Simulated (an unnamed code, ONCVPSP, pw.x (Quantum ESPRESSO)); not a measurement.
## Equation-of-state test of one ONCV potential (Pa)

ONCVPSP 4.0.1 input, shortened (lines: element, Z, core and valence counts, functional; n l f; lmax; l rc ep ncon nbas qcut; lloc lpopt rc5 dvloc0; l nproj debl; icmod fcfact rcfact), PBE, scalar-relativistic:

```
  Pa 91.00   13    5        4      upf
    1    0    2.00
    2    0    2.00
    2    1    6.00
    3    0    2.00
    3    1    6.00
    3    2   10.00
    4    0    2.00
    4    1    6.00
    4    2   10.00
    4    3   14.00
    5    0    2.00
    5    1    6.00
    5    2   10.00
    5    3    2.00
    6    0    2.00
    6    1    6.00
    6    2    1.00
    7    0    2.00
    3
    0    2.80    0.00    4    9    5.70
    1    3.15    0.00    4    7    4.90
    2    3.75    0.00    3    8    4.50
    3    1.75    0.00    4    9    7.90
    4    3    1.70    0.00
    0    2    0.40
    1    2    3.50
    2    2    1.70
    3    1    1.10
    0    0.00    0.00
```

Atomic tests: cutoffs needed: 30 Ha and 72 Ha (the cutoffs (Ha) at which the residual kinetic energy of the hardest occupied pseudo-wave falls to 1 and 0.1 mHa per electron); ghost test: no bound ghost flagged; GHOST(+) flagged for s at 69.1 eV; configuration tests: 1 of 4 tests not solved or not reliable.

Crystal test: fcc Pa in pw.x 7.5, no spin, 12³ k-points, Fermi–Dirac smearing 0.01 Ry, cutoffs 170/680 Ry. The reference is all-electron LAPW (unnamed code) with the same functional, mesh and smearing; V0 and B0 come from Birch–Murnaghan fits to the pressures at five volumes. Errors are pseudo minus all-electron; Δ is the rms difference of the E(V) curves that follow from these fits, minima aligned, over ±6 % about the mean V0. Mesh and smearing are coarse, so the numbers serve the comparison and aren't converged zero-temperature values; the lattice is a test structure that the element need not adopt.

```tsv
V (Å³/atom)	P all-electron (GPa)	P pseudo (GPa)
23.947	6.09	7.23
24.577	3.20	4.25
25.207	0.66	1.60
25.837	-1.58	-0.73
26.467	-3.55	-2.80
```

All-electron: a0 = 4.665 Å (V0 = 25.38 Å³/atom), B0 = 92.7 GPa.

Pseudopotential: mean pressure error (GPa): +0.95; a0 (Å): 4.680; a0 error (%): +0.32; B0 error (%): +0.3; Δ (meV/atom): 5.0. The largest radius (3.75 bohr) exceeds half the bond length (3.11 bohr), so the spheres overlap, which is one possible source of error among others. Atomic configuration tests: 1 of 4 tests not solved or not reliable.

Q: At the middle volume, how do free energy and pressure move when the wave cutoff is lowered (ecutrho kept at four times it)?

A:

| cutoff (Ry) | shift of F (meV/atom) | shift of P (GPa) |
| --- | --- | --- |
| 76 | +5.3 | -0.05 |
| 102 | +2.9 | -0.02 |
| 136 | +1.2 | +0.01 |

Input at the middle volume:

```
&control
  calculation='scf', prefix='x', pseudo_dir='./', outdir='./tmp', tstress=.true., disk_io='none'
/
&system
  ibrav=0, nat=1, ntyp=1, ecutwfc=170, ecutrho=680, nbnd=14,
  occupations='smearing', smearing='fd', degauss=0.01
/
&electrons
  conv_thr=1e-09, mixing_beta=0.4, electron_maxstep=70
/
ATOMIC_SPECIES
Pa 1.0 Pa.UPF
CELL_PARAMETERS angstrom
  0.00000000 2.32718221 2.32718221
  2.32718221 0.00000000 2.32718221
  2.32718221 2.32718221 0.00000000
ATOMIC_POSITIONS crystal
Pa 0.0000 0.0000 0.0000
K_POINTS automatic
12 12 12 0 0 0
```

```bash
pw.x < Pa.scf.in > Pa.scf.out
```

Lines of the output:

```
Message from routine setup:
     using ibrav=0 with symmetry is DISCOURAGED, use correct ibrav instead
     lattice parameter (alat)  =       6.2193  a.u.
     unit-cell volume          =     170.1053 (a.u.)^3
     number of electrons       =        13.00
     number of Kohn-Sham states=           14
     kinetic-energy cutoff     =     170.0000  Ry
     charge density cutoff     =     680.0000  Ry
     scf convergence threshold =      1.0E-09
     Exchange-correlation= PBE
     number of k points=    72  Fermi-Dirac smearing, width (Ry)=  0.0100
     iteration #  1     ecut=   170.00 Ry     beta= 0.40
     total energy              =     -87.60703146 Ry
     estimated scf accuracy    <       0.41791514 Ry
     iteration #  2     ecut=   170.00 Ry     beta= 0.40
     total energy              =     -87.66960078 Ry
     estimated scf accuracy    <       0.00404569 Ry
     iteration #  3     ecut=   170.00 Ry     beta= 0.40
     total energy              =     -87.67144692 Ry
     estimated scf accuracy    <       0.00098953 Ry
     iteration #  4     ecut=   170.00 Ry     beta= 0.40
     total energy              =     -87.67128372 Ry
     estimated scf accuracy    <       0.00206120 Ry
     iteration #  5     ecut=   170.00 Ry     beta= 0.40
     total energy              =     -87.67177160 Ry
     estimated scf accuracy    <       0.00009433 Ry
     iteration #  6     ecut=   170.00 Ry     beta= 0.40
     total energy              =     -87.67179354 Ry
     estimated scf accuracy    <       0.00013728 Ry
     iteration #  7     ecut=   170.00 Ry     beta= 0.40
     total energy              =     -87.67181559 Ry
     estimated scf accuracy    <       0.00000058 Ry
     iteration #  8     ecut=   170.00 Ry     beta= 0.40
     total energy              =     -87.67181580 Ry
     estimated scf accuracy    <       0.00000002 Ry
     iteration #  9     ecut=   170.00 Ry     beta= 0.40
     total energy              =     -87.67181581 Ry
     estimated scf accuracy    <          7.9E-09 Ry
     iteration # 10     ecut=   170.00 Ry     beta= 0.40
     total energy              =     -87.67181581 Ry
     estimated scf accuracy    <       0.00000001 Ry
     iteration # 11     ecut=   170.00 Ry     beta= 0.40
     the Fermi energy is    20.0884 ev
!    total energy              =     -87.67181581 Ry
     estimated scf accuracy    <          8.6E-13 Ry
     smearing contrib. (-TS)   =      -0.00779124 Ry
     The total energy is F=E-TS. E is the sum of the following terms:
     one-electron contribution =       4.35411999 Ry
     hartree contribution      =       7.15846810 Ry
     xc contribution           =     -11.08111182 Ry
     ewald contribution        =     -88.09550084 Ry
     convergence has been achieved in  11 iterations
          total   stress  (Ry/bohr**3)                   (kbar)     P=       16.02
     Message from routine punch:
     Nothing written, as per user request (disk_io='none')
```

The run at the middle volume (72 k-points, 11 iterations) took about 69 s on one core of a shared host (Intel(R) Xeon(R) 6975P-C, 192 threads, 1512 GiB, load 42).
